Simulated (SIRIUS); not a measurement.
The system is PtS.

```
CELL_PARAMETERS angstrom
0.00000 2.66755 2.66755
2.66755 0.00000 2.66755
2.66755 2.66755 0.00000
ATOMIC_POSITIONS crystal
Pt 0.50000 0.50000 0.50000
S 0.00000 0.00000 0.00000
```

The cell comes from a database or a generator and needn't be the stable form of this composition.

Base run:

| Quantity | Value |
| --- | --- |
| Program | SIRIUS 7.10.0 |
| Functional | PBE |
| Potentials or basis | PseudoDojo 0.4.1 PBE standard (scalar relativistic) |
| Cutoff | 1152 eV |
| Density cutoff | 4606 eV |
| k mesh | 9 × 9 × 9 |
| Occupations | fermi-dirac, width 0.05 eV |
| Spin | no spin polarisation |

Its results: band gap on the k mesh none (metal or under the smearing width); pressure -16.3 GPa.

**Question.** The run is repeated on the same cell with these changes: potentials or basis from PseudoDojo 0.4.1 PBE standard (scalar relativistic) to GBRV 1.5 PBE (ultrasoft); cutoff from 1152 eV to 557 eV; density cutoff from 4606 eV to 5442 eV; valence electrons from 24 to 22. What comes out?

**Answer.** Band gap on the k mesh none (metal or under the smearing width); pressure -16.7 GPa.

Not every run made on this cell is shown here.

Time and hardware: of two timed runs behind this (PBE single point; inputs of 2 atoms), the shorter took 24 s of wall time and the longer 68 s, on one thread of Arm Neoverse V1. The hosts were shared with other jobs.
